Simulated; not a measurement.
input.yaml

```yaml
crystal:
  lattice:
    - [0.0, 1.8225768455, 1.8225768455]
    - [1.8225768455, 0.0, 1.8225768455]
    - [1.8225768455, 1.8225768455, 0.0]
  atoms:
    - { symbol: Os, position: [0.0, 0.0, 0.0] }
hamiltonian:
  xc: lda
  pseudopotentials:
    kind: paw
    paw:
      Os: "pseudopotentials/Os.paw"
basis:
  ecutwfc: 420
  fft_grid_basis: typed
kpoints:
  mp_grid: { grid: [16, 16, 16], shift: [0, 0, 0] }
magnetization:
  spin_polarized: false
scf:
  occupations: { method: fermi_dirac, width: 0.1 }
  lower_state_search: "off"
output:
  stress: true
```

and its output:

```
Warning: the record states the generating functional pbe (its physics header spells it `PBE`), which answers neither for hamiltonian.xc's functional nor for the lda family's — results may be inconsistent (PPs are generated against a specific XC)
Engine: dft, aarch64-unknown-linux-gnu
Pseudopotentials: kind: paw
Pseudopotential: Os, paw, valence charge 16, recommended cutoff 420 eV (normal) 
Functional definition: SPW92
  exchange = slater_x
  correlation = pw_c
Crystal: 1 atoms, lattice volume = 12.108 Å³
Basis set: ecut = 420 eV, 259 PW (Γ)
Bands: 12, of which v1, the nominal top of the filled ones, is band 8 counted from 1 (7 counted from 0)
Symmetry: 48 space group operations
Space group: Fm-3m (ITA 225), of the structure as read, at distance tolerance 2.3e-5 Å
k-points: 145 of 4096
Non-local potential: Os, projectors of the file, l = 0: 3, l = 1: 2, l = 2: 2, l = 3: 1
PAW form: soft (Blöchl's): semilocal exchange-correlation on the pseudo side does not see the compensation charge
PAW frozen core: Os, regenerated for the run's functional, and the local potential with it (the file was generated under x = pbe(κ = 0.804, μ = 0.2195149727645171), c = pbe(β = 0.06672455060314922))
PAW one-centre angular grid: Os, 590 points (default); XC on 64 Gauss nodes
Initial density: superposition of atomic densities (neutral atoms: chi_scale 0, normalization atom), corrected by the library's trained network
Initial wavefunctions: pseudopotential atomic-orbital guess
Functional: x = slater, c = lda
SCF iter   1: F=—  HF=-11118.015516 eV  |F-HF|=—  |Δ(HF+E_count)|=         —  Δρ=5.44e-3  dr2=1.07e-3  ethr=1.77e-3  ⟨swp⟩=5.0  Hψ=8770  notcnv=0
SCF iter   2: F=—  HF=-11118.014979 eV  |F-HF|=—  |Δ(HF+E_count)|=   5.38e-4  Δρ=2.63e-3  dr2=1.44e-4  ethr=6.66e-6  ⟨swp⟩=1.8  Hψ=3188  notcnv=0
SCF iter   3: F=—  HF=-11118.015033 eV  |F-HF|=—  |Δ(HF+E_count)|=   5.48e-5  Δρ=6.06e-4  dr2=9.99e-6  ethr=8.98e-7  ⟨swp⟩=1.0  Hψ=1737  notcnv=0
SCF iter   4: F=—  HF=-11118.015036 eV  |F-HF|=—  |Δ(HF+E_count)|=   2.71e-6  Δρ=2.03e-5  dr2=1.35e-8  ethr=6.24e-8  ⟨swp⟩=2.0  Hψ=2308  notcnv=0
iter 5 did not close the SCF: its close was put off for the readings that it lacked (scf_convergence_deferred on its scf_iter line)
SCF iter   5: F=-11118.015036 eV  HF=-11118.015036 eV  |F-HF|=2.36e-11  |Δ(HF+E_count)|=  4.37e-11  Δρ=1.92e-6  dr2=1.46e-10  ethr=8.45e-11  ⟨swp⟩=2.3  Hψ=2927  notcnv=0
SCF iter   6: F=-11118.015036 eV  HF=-11118.015036 eV  |F-HF|=0.00e0  |Δ(HF+E_count)|=  1.82e-11  Δρ=3.68e-7  dr2=4.16e-12  ethr=1.00e-12  ⟨swp⟩=1.0  Hψ=4078  notcnv=0
SCF 1 converged in 6 iterations: F = -11118.015036 eV  dr2 = 4.16e-12
SCF converged after 6 iterations
Free energy (F): -11118.015036 eV
Harris-Foulkes:  -11118.015036 eV  (|F-HF|=0.00e0)
Internal energy: -11117.994024 eV  (E = F + TS)
E sigma→0 (E₀):  -11118.004530 eV
Entropy (-TS):   -0.021012 eV (-21.012 meV/atom)
Fermi energy:    30.384968 eV
--- Per-component energies (eV) ---
  E_band       = -1.498450
  E_kinetic    = 571.168169
  E_local      = -647.581369  (includes V_loc(G=0)·N_el)
  E_nonlocal   = 6.946338
  E_hartree    = 286.748188
  E_xc         = -268.339211
  E_vxc        = -288.122253  (∫ρ·V_xc dr)
  E_paw        = -8748.985125  (= ΣΔE_a)
  E_vpaw       = -217.405669  (= ΣTr[D̂ρ^β])
  E_aug_tail   = -0.000055  (compensation charges beyond the density's cutoff)
  E_ewald      = -2318.313694
  E_core_change = 0.362734  (= ΣΔE_core)
  E_smearing   = -0.021012  (= −TS)
  E_closure    = 0.000000  (closes the sum)
  Σ components = -11118.015036   (vs F -11118.015036, Δ=0.00e0)
--- Stress (GPa, compression-positive) ---
       75.363958      -0.000000       0.000000
       -0.000000      75.363958      -0.000000
       -0.000000       0.000000      75.363958
  P = ⅓ Tr σ = 75.3640 GPa (753.640 kbar)
```

The run behind this took 0.83 s of wall time on 2 threads of Arm Neoverse V1. The host was shared with other jobs. The program was a development build.
